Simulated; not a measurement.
## 41K NMR of the central transition in K₃NaSe₂O₈ at a changed volume

Cell: an entry of the Crystallography Open Database (COD), relaxed with PBE at fixed cell and then changed (volume scaled by 0.99, ions relaxed).

```cif
data_K3NaSe2O8
_symmetry_space_group_name_H-M 'C2/c'
_symmetry_Int_Tables_number 15
_cell_length_a 10.1280
_cell_length_b 5.8474
_cell_length_c 14.9708
_cell_angle_alpha 90.000
_cell_angle_beta 90.000
_cell_angle_gamma 90.000
loop_
_atom_site_label
_atom_site_type_symbol
_atom_site_symmetry_multiplicity
_atom_site_Wyckoff_symbol
_atom_site_fract_x
_atom_site_fract_y
_atom_site_fract_z
K1 K 8 f 0.6721 0.9743 0.9121
K5 K 4 e 0.5000 0.4443 0.7500
Na Na 4 a 0.0000 0.0000 0.5000
Se Se 8 f 0.6623 0.9815 0.6365
O13 O 8 f 0.6711 0.0501 0.7431
O17 O 8 f 0.5837 0.1907 0.5817
O21 O 8 f 0.5812 0.7375 0.6189
O25 O 8 f 0.8132 0.9593 0.5923
```

One atom of each set is listed; the run and its k-mesh use a cell of 28 atoms with edges of 5.85, 5.85, 14.97 Å.

Level of theory: DFT, PBE, plane waves and PAW, scalar-relativistic, 420 eV cutoff, Γ-centred 4×4×2 k-points, Fermi–Dirac smearing 0.02 eV.

41K has I = 3/2 and Q = 73.40 mb (Pyykkö 2018); at 28.2 T its Larmor frequency is ν₀ = 30.8 MHz. Only the quadrupole interaction is simulated: positions count from each site's isotropic chemical shift, and shift anisotropy, dipolar and J coupling are left out.

Task: What does the 41K spectrum (static powder) show for each site?

Result: 

```
site          first shell  C_Q (MHz)     η  P_Q (MHz)  δ_QIS (ppm)  breadth (kHz)
  K1   9 O at 2.57–3.08 Å      -1.95  0.52       2.03         -109           23.6
  K5  10 O at 2.73–3.39 Å       1.82  0.16       1.83        -87.9           16.0
```

δ_QIS = −(ν_Q²/30ν₀²)[I(I+1) − 3/4](1 + η²/3) × 10⁶ ppm with ν_Q = 3|C_Q|/[2I(2I−1)]; it falls as 1/B₀² in ppm, and the breadth as 1/B₀ in kHz.

The relaxation (4 steps) took 35 s of wall time (2.2 min of CPU time) and 2 GiB at its peak, on 4 threads of Intel Xeon 6975P-C (Granite Rapids) (x86_64; 48 cores open to the job, memory cap 8.0 GiB, no GPU), a shared host with a load of 0.5 a core.
